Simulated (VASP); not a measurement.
# Mg2Si in VASP: a series of runs

One slab, Mg2Si, is run at these levels: PBE; tasks: work function.

Everything below comes from runs of VASP 6.6.1. Logs are shortened: lines on timing, memory, paths and dates and some standing lists are left out, and cuts for length are marked.

## Step 1: Starting point

The cell holds a slab with vacuum, 15 atoms: a = 4.497 Å, b = 4.497 Å, c = 30.522 Å, α = 90.00°, β = 90.00°, γ = 120.00°.

The cell was built by a generator and needn't be a form met in nature.

## Step 2: Work function, PBE

File INCAR:

```
SYSTEM = Mg2Si
  PREC = Accurate
  ENCUT = 520
  EDIFF = 1E-6
  ISMEAR = 0
  SIGMA = 0.03
  LREAL = .FALSE.
  LASPH = .TRUE.
  NELM = 80
  ALGO = Normal
  ISIF = 2
  LWAVE = .FALSE.
  LCHARG = .TRUE.
  LDIPOL = .TRUE.
  IDIPOL = 3
  DIPOL = 0.5 0.5 0.500
  GGA = PE
  LVHAR = .TRUE.
  LVACPOTAV = .TRUE.
  KPAR = 4
```

File KPOINTS:

```
Automatic mesh
0
G
  7 7 1
  0 0 0
```

File POSCAR:

```
Mg2Si
1.0
    4.4967607000      0.0000000000      0.0000000000
   -2.2483804000      3.8943090000      0.0000000000
    0.0000000000      0.0000000000     30.5221313800
Mg Si
10 5
Direct
    0.0000000000      0.0000000000      0.2293417800
    0.3333330000      0.6666670000      0.2894876900
    0.6666670000      0.3333330000      0.3496335900
    0.0000000000      0.0000000000      0.4097795000
    0.3333330000      0.6666670000      0.4699254000
    0.6666670000      0.3333330000      0.5300713100
    0.0000000000      0.0000000000      0.5902205000
    0.3333330000      0.6666670000      0.6503664100
    0.6666670000      0.3333330000      0.7105123100
    1.0000000000      1.0000000000      0.7706582200
    0.6666670000      0.3333330000      0.2594130900
    0.3333330000      0.6666670000      0.3797081900
    0.0000000000      0.0000000000      0.5000000000
    0.6666670000      0.3333330000      0.6202918100
    0.3333330000      0.6666670000      0.7405836200
```

Potentials or basis: VASP PAW PBE potentials, release 64 (Mg, Si).

Started as:

```sh
> cat potpaw_PBE.64/Mg/POTCAR potpaw_PBE.64/Si/POTCAR > POTCAR
> mpirun -np 4 vasp_std > vasp.out
```

OUTCAR:

```text
SYSTEM = Mg2Si
   PREC = Accurate
   ENCUT = 520
   EDIFF = 1E-6
   ISMEAR = 0
   LREAL = .FALSE.
   LASPH = .TRUE.
   NELM = 80
   ISIF = 2
   GGA = PE

 ion  position               nearest neighbor table
   1  0.000  0.000  0.229-  11 2.75  11 2.75  11 2.75   2 3.18   2 3.18   2 3.18
   2  0.333  0.667  0.289-  11 2.75  11 2.75  11 2.75  12 2.75   3 3.18   3 3.18   1 3.18   1 3.18
                             1 3.18   3 3.18
   3  0.667  0.333  0.350-  12 2.75  12 2.75  12 2.75  11 2.75   2 3.18   2 3.18   4 3.18   4 3.18
                             4 3.18   2 3.18
   4  0.000  0.000  0.410-  12 2.75  12 2.75  12 2.75  13 2.75   5 3.18   3 3.18   5 3.18   5 3.18
                             3 3.18   3 3.18
   5  0.333  0.667  0.470-  12 2.75  13 2.75  13 2.75  13 2.75   4 3.18   6 3.18   6 3.18   4 3.18
                             4 3.18   6 3.18
   6  0.667  0.333  0.530-  13 2.75  13 2.75  13 2.75  14 2.75   5 3.18   5 3.18   5 3.18   7 3.18
                             7 3.18   7 3.18
   7  0.000  0.000  0.590-  14 2.75  14 2.75  14 2.75  13 2.75   8 3.18   8 3.18   8 3.18   6 3.18
                             6 3.18   6 3.18
   8  0.333  0.667  0.650-  15 2.75  14 2.75  14 2.75  14 2.75   9 3.18   9 3.18   7 3.18   7 3.18
                             7 3.18   9 3.18
   9  0.667  0.333  0.711-  15 2.75  15 2.75  15 2.75  14 2.75   8 3.18   8 3.18  10 3.18  10 3.18
                            10 3.18   8 3.18
  10  0.000  0.000  0.771-  15 2.75  15 2.75  15 2.75   9 3.18   9 3.18   9 3.18
  11  0.667  0.333  0.259-   1 2.75   1 2.75   1 2.75   2 2.75   2 2.75   2 2.75   3 2.75
  12  0.333  0.667  0.380-   5 2.75   4 2.75   4 2.75   4 2.75   3 2.75   3 2.75   3 2.75   2 2.75

  13  0.000  0.000  0.500-   6 2.75   6 2.75   6 2.75   5 2.75   5 2.75   5 2.75   4 2.75   7 2.75

  14  0.667  0.333  0.620-   7 2.75   7 2.75   7 2.75   8 2.75   8 2.75   8 2.75   6 2.75   9 2.75

  15  0.333  0.667  0.741-   8 2.75   9 2.75   9 2.75   9 2.75  10 2.75  10 2.75  10 2.75

  LATTYP: Found a hexagonal cell.
 ALAT       =     4.4967607000
 C/A-ratio  =     6.7875818653

  Lattice vectors:

 A1 = (   4.4967607000,   0.0000000000,   0.0000000000)
 A2 = (  -2.2483804000,   3.8943090000,   0.0000000000)
 A3 = (   0.0000000000,   0.0000000000,  30.5221313800)

Analysis of symmetry for initial positions (statically):
=====================================================================
 Subroutine PRICEL returns:
 Original cell was already a primitive cell.

 Routine SETGRP: Setting up the symmetry group for a
 hexagonal supercell.

 Subroutine GETGRP returns: Found 12 space group operations
 (whereof 12 operations were pure point group operations)
 out of a pool of 24 trial point group operations.

The static configuration has the point symmetry D_3d.

Analysis of symmetry for dynamics (positions and initial velocities):
=====================================================================
 Subroutine PRICEL returns:
 Original cell was already a primitive cell.

 Routine SETGRP: Setting up the symmetry group for a
 hexagonal supercell.

 Subroutine GETGRP returns: Found 12 space group operations
 (whereof 12 operations were pure point group operations)
 out of a pool of 24 trial point group operations.

The dynamic configuration has the point symmetry D_3d.

 Subroutine INISYM returns: Found 12 space group operations
 (whereof 12 operations are pure point group operations),
 and found     1 'primitive' translations

----------------------------------------------------------------------------------------

                                     Primitive cell

  volume of cell :     534.4967

  direct lattice vectors                    reciprocal lattice vectors
     4.496760700  0.000000000  0.000000000     0.222382303  0.128392485  0.000000000
    -2.248380400  3.894309000  0.000000000     0.000000000  0.256784965  0.000000000
     0.000000000  0.000000000 30.522131380     0.000000000  0.000000000  0.032763112

  length of vectors
     4.496760700  4.496760724 30.522131380     0.256784966  0.256784965  0.032763112

  position of ions in fractional coordinates (direct lattice)
     0.000000000  0.000000000  0.229341780
     0.333333000  0.666667000  0.289487690
     0.666667000  0.333333000  0.349633590
     0.000000000  0.000000000  0.409779500
[... 49 lines left out ...]
     0.000000000  0.000000000  0.000000000

 Subroutine IBZKPT returns following result:
 ===========================================

 Found      8 irreducible k-points:

 Following reciprocal coordinates:
            Coordinates               Weight
  0.000000  0.000000  0.000000      1.000000
  0.142857 -0.000000  0.000000      6.000000
  0.285714  0.000000  0.000000      6.000000
  0.428571  0.000000  0.000000      6.000000
  0.142857  0.142857  0.000000      6.000000
  0.285714  0.142857  0.000000     12.000000
  0.428571  0.142857  0.000000      6.000000
  0.285714  0.285714  0.000000      6.000000
   k-points           NKPTS =      8   k-points in BZ     NKDIM =      8   number of bands    NBANDS=     28
   number of dos      NEDOS =    301   number of ions     NIONS =     15
   total plane-waves  NPLWV = 311040
   dimension x,y,z NGX =    36 NGY =   36 NGZ =  240
   dimension x,y,z NGXF=    72 NGYF=   72 NGZF=  480
   ions per type =              10   5
   NGX,Y,Z   is equivalent  to a cutoff of  13.31, 13.31, 13.07 a.u.
   NGXF,Y,Z  is equivalent  to a cutoff of  26.62, 26.62, 26.14 a.u.
 SYSTEM =  Mg2Si
   PREC   = accura    normal or accurate (medium, high low for compatibility)
   ISTART =      0    job   : 0-new  1-cont  2-samecut
   ICHARG =      2    charge: 1-file 2-atom 10-const
   ISPIN  =      1    spin polarized calculation?
   LNONCOLLINEAR =      F non collinear calculations
   LSORBIT =      F    spin-orbit coupling
   LASPH  =      T    aspherical Exc in radial PAW
   ENCUT  =  520.0 eV  38.22 Ry    6.18 a.u.   8.36  8.36 56.75*2*pi/ulx,y,z
   NELM   =     80;   NELMIN=  2; NELMDL= -5     # of ELM steps
   EDIFF  = 0.1E-05   stopping-criterion for ELM
   LREAL  =      F    real-space projection
   EDIFFG = 0.1E-04   stopping-criterion for IOM
   NSW    =      0    number of steps for IOM
   IBRION =     -1    ionic relax: 0-MD 1-quasi-New 2-CG
   NFREE  =      0    steps in history (QN), initial steepest desc. (CG)
   ISIF   =      2    stress and relaxation
   ISYM   =      2    0-nonsym 1-usesym 2-fastsym
   POTIM  = 0.5000    time-step for ionic-motion
   TEBEG  =    0.0;   TEEND  =   0.0 temperature during run
   PSTRESS=    0.0 pullay stress
   NELECT =      40.0000    total number of electrons
   NUPDOWN=      -1.0000    fix difference up-down
   EMIN   =  10.00;   EMAX   =-10.00  energy-range for DOS
   EFERMI =   0.00;   METHOD = LEGACY
   ISMEAR =     0;   SIGMA  =   0.03  broadening in eV -4-tet -1-fermi 0-gaus
   EFERMI_NEDOS =   21; number of points for ismear=-14 and -15
   IALGO  =     38    algorithm
   IMIX   =      4    mixing-type and parameters
     AMIX     =   0.40;   BMIX     =  1.00
     AMIX_MAG =   1.60;   BMIX_MAG =  1.00
  volume/ion in A,a.u.               =      35.63       240.46
  Fermi-wavevector in a.u.,A,eV,Ry     =   0.689890  1.303703  6.475667  0.475948
  Thomas-Fermi vector in A             =   1.771103
   LORBIT       =      0    0 simple, 1 ext, 2 COOP (PROOUT), +10 PAW based schemes
   GGA     = PE    functional components
   LHFCALC =     F    Hartree Fock is set to
   AEXX    =    0.0000 exact exchange contribution
   IVDW    =     0    specifies the selected vdW correction
   LEPSILON=     F    determine dielectric tensor
   LRPA    =     F    only Hartree local field effects (RPA)
 non-spin polarized calculation
 Gauss-broadening in eV      SIGMA  =   0.03
  energy-cutoff  :      520.00
  volume of cell :      534.50
 maximum number of plane-waves:     14483
 NGX is ok and might be reduce to    36
   NGX = 17   NGY = 17   NGZ =113

 number of electron      39.9999999 magnetization

 dipolmoment           0.000000      0.000000      0.000623 electrons x Angstroem

 Free energy of the ion-electron system (eV)
  ---------------------------------------------------
  ext. energy  EPLUGINS =         0.00000000
  ---------------------------------------------------
  free energy    TOTEN  =       -43.12987258 eV

  energy without entropy =      -43.12987258  energy(sigma->0) =      -43.12987258

 E-fermi :   1.1461     XC(G=0):  -5.8343

 val. band max:        0.9978397629   @ k =   0.0000   0.0000   0.0000
 cond. band min:       1.4526928710   @ k =   0.4286   0.0000   0.0000
 fundamental gap:      0.4548531080
 Fermi energy:         1.1460880869

 k-point     1 :       0.0000    0.0000    0.0000
  band No.  band energies     occupation
      1      -7.9992      2.00000
      2      -7.7616      2.00000
      3      -7.4092      2.00000
      4      -7.0205      2.00000
      5      -6.7458      2.00000
      6      -3.4157      2.00000
[... 237 lines left out ...]
     27       3.7641      0.00000
     28       3.7687      0.00000

------------------------ aborting loop because EDIFF is reached ----------------------------------------

  FORCE on cell =-STRESS in cart. coord.  units (eV):
  Direction    XX          YY          ZZ          XY          YZ          ZX
  --------------------------------------------------------------------------------------
  -------------------------------------------------------------------------------------
  Total       -2.0947361     -2.0947361     -1.0061824      0.0000000      0.0000000     -0.0000000
  in kB       -6.2790632     -6.2790632     -3.0160760      0.0000001      0.0000000     -0.0000000
  external PRESSURE =      -5.1914008 kB  Pullay stress =       0.0000000 kB

 VOLUME and BASIS-vectors are now :
 -----------------------------------------------------------------------------
  energy-cutoff  :      520.00
  volume of cell :      534.50
      direct lattice vectors                 reciprocal lattice vectors
     4.496760700  0.000000000  0.000000000     0.222382303  0.128392485  0.000000000
    -2.248380400  3.894309000  0.000000000     0.000000000  0.256784965  0.000000000
     0.000000000  0.000000000 30.522131380     0.000000000  0.000000000  0.032763112

 POSITION                                       TOTAL-FORCE (eV/Angst)
 -----------------------------------------------------------------------------------
      0.00000      0.00000      7.00000         0.000000     -0.000000      0.560560
     -0.00000      2.59621      8.83578         0.000000     -0.000000     -0.092881
      2.24838      1.29810     10.67156         0.000000     -0.000000      0.014499
      0.00000      0.00000     12.50734         0.000000      0.000000      0.002509
     -0.00000      2.59621     14.34312         0.000000      0.000000      0.002004
      2.24838      1.29810     16.17891         0.000000      0.000000     -0.002004
      0.00000      0.00000     18.01479         0.000000     -0.000000     -0.002509
     -0.00000      2.59621     19.85057         0.000000      0.000000     -0.014499
      2.24838      1.29810     21.68635        -0.000000      0.000000      0.092881
      0.00000      0.00000     23.52213        -0.000000      0.000000     -0.560560
      2.24838      1.29810      7.91784         0.000000     -0.000000     -0.499187
     -0.00000      2.59621     11.58950         0.000000      0.000000      0.012860
      0.00000      0.00000     15.26107         0.000000      0.000000      0.000000
      2.24838      1.29810     18.93263        -0.000000     -0.000000     -0.012860
     -0.00000      2.59621     22.60419        -0.000000      0.000000      0.499187
 -----------------------------------------------------------------------------------
    total drift:                               -0.000000      0.000000      0.020783

  FREE ENERGIE OF THE ION-ELECTRON SYSTEM (eV)
  ---------------------------------------------------
  free  energy   TOTEN  =       -43.1298725848 eV

  energy  without entropy=      -43.1298725848  energy(sigma->0) =      -43.12987258

 vacuum level on the upper side and lower side of the slab         3.928         3.921
```

Run time: 3.2 min. Hardware: 4 MPI ranks of AMD EPYC 7R13 (Zen 3), shared host; peak memory 0.67 GiB.

Results:

| Property | Result |
| --- | --- |
| Free energy | -43.1299 eV |
| Largest force | 0.561 eV/Å |
| Band gap on the k mesh | 0.45 eV, indirect (least direct gap 1.05 eV) |
| Ionisation potential of the upper face | 2.93 eV |

Forces in eV/Å, atoms in the order of the input:
```
Mg   0.000  0.000  0.561
Mg   0.000  0.000 -0.093
Mg   0.000  0.000  0.014
Mg   0.000  0.000  0.003
Mg   0.000  0.000  0.002
Mg   0.000  0.000 -0.002
Mg   0.000  0.000 -0.003
Mg   0.000  0.000 -0.014
Mg   0.000  0.000  0.093
Mg   0.000  0.000 -0.561
Si   0.000  0.000 -0.499
Si   0.000  0.000  0.013
Si   0.000  0.000  0.000
Si   0.000  0.000 -0.013
Si   0.000  0.000  0.499
```

## Step 3: Work function, PBE

File INCAR:

```
SYSTEM = Mg2Si
PREC = Accurate ; ENCUT = 520
EDIFF = 1E-6 ; ISMEAR = 0
SIGMA = 0.03 ; LREAL = .FALSE.
LASPH = .TRUE. ; NELM = 100
ALGO = Fast ; ISIF = 2
LWAVE = .FALSE. ; LCHARG = .TRUE.
LDIPOL = .TRUE. ; IDIPOL = 3
DIPOL = 0.5 0.5 0.500 ; GGA = PE
LVHAR = .TRUE. ; LVACPOTAV = .TRUE.
KPAR = 4
```

File KPOINTS:

```
regular mesh
0
G
  7 7 1
  0 0 0
```

POSCAR is that of step 2.

Potentials or basis: VASP PAW PBE potentials, release 64 (Mg, Si).

Started as:

```sh
> cat potpaw_PBE.64/Mg/POTCAR potpaw_PBE.64/Si/POTCAR > POTCAR
> mpirun -np 4 vasp_std > vasp.out
```

OUTCAR:

```text
SYSTEM = Mg2Si
   PREC = Accurate
   ENCUT = 520
   EDIFF = 1E-6
   ISMEAR = 0
   LREAL = .FALSE.
   LASPH = .TRUE.
   NELM = 100
   ISIF = 2
   GGA = PE

 ion  position               nearest neighbor table
   1  0.000  0.000  0.229-  11 2.75  11 2.75  11 2.75   2 3.18   2 3.18   2 3.18
   2  0.333  0.667  0.289-  11 2.75  11 2.75  11 2.75  12 2.75   3 3.18   3 3.18   1 3.18   1 3.18
                             1 3.18   3 3.18
   3  0.667  0.333  0.350-  12 2.75  12 2.75  12 2.75  11 2.75   2 3.18   2 3.18   4 3.18   4 3.18
                             4 3.18   2 3.18
   4  0.000  0.000  0.410-  12 2.75  12 2.75  12 2.75  13 2.75   5 3.18   3 3.18   5 3.18   5 3.18
[... 491 lines left out ...]
     0.000000000  0.000000000 30.522131380     0.000000000  0.000000000  0.032763112

 POSITION                                       TOTAL-FORCE (eV/Angst)
 -----------------------------------------------------------------------------------
      0.00000      0.00000      7.00000         0.000000     -0.000000      0.560446
     -0.00000      2.59621      8.83578        -0.000000     -0.000000     -0.092635
      2.24838      1.29810     10.67156         0.000000     -0.000000      0.014908
      0.00000      0.00000     12.50734         0.000000      0.000000      0.002515
     -0.00000      2.59621     14.34312         0.000000      0.000000      0.002186
      2.24838      1.29810     16.17891         0.000000      0.000000     -0.002186
      0.00000      0.00000     18.01479        -0.000000     -0.000000     -0.002515
     -0.00000      2.59621     19.85057         0.000000      0.000000     -0.014908
      2.24838      1.29810     21.68635         0.000000      0.000000      0.092635
      0.00000      0.00000     23.52213         0.000000      0.000000     -0.560446
      2.24838      1.29810      7.91784         0.000000     -0.000000     -0.499652
     -0.00000      2.59621     11.58950        -0.000000     -0.000000      0.012528
      0.00000      0.00000     15.26107         0.000000      0.000000      0.000000
      2.24838      1.29810     18.93263         0.000000      0.000000     -0.012528
     -0.00000      2.59621     22.60419        -0.000000      0.000000      0.499652
 -----------------------------------------------------------------------------------
    total drift:                               -0.000000      0.000000      0.020741

  FREE ENERGIE OF THE ION-ELECTRON SYSTEM (eV)
  ---------------------------------------------------
  free  energy   TOTEN  =       -43.1298736214 eV

  energy  without entropy=      -43.1298736214  energy(sigma->0) =      -43.12987362

 vacuum level on the upper side and lower side of the slab         3.927         3.920
```

Run time: 2 min. Hardware: 4 MPI ranks of Intel Xeon Platinum 8488C (Sapphire Rapids), shared host; peak memory 0.67 GiB.

Results:

| Quantity | Value |
| --- | --- |
| Free energy | -43.1299 eV |
| Largest force | 0.560 eV/Å |
| Band gap on the k mesh | 0.45 eV, indirect (least direct gap 1.05 eV) |
| Ionisation potential of the upper face | 2.93 eV |

Forces in eV/Å, atoms in the order of the input:
```
Mg   0.000  0.000  0.560
Mg   0.000  0.000 -0.093
Mg   0.000  0.000  0.015
Mg   0.000  0.000  0.003
Mg   0.000  0.000  0.002
Mg   0.000  0.000 -0.002
Mg   0.000  0.000 -0.003
Mg   0.000  0.000 -0.015
Mg   0.000  0.000  0.093
Mg   0.000  0.000 -0.560
Si   0.000  0.000 -0.500
Si   0.000  0.000  0.013
Si   0.000  0.000  0.000
Si   0.000  0.000 -0.013
Si   0.000  0.000  0.500
```

Expect the measured gap to be larger: semilocal functionals such as PBE lack the derivative discontinuity.
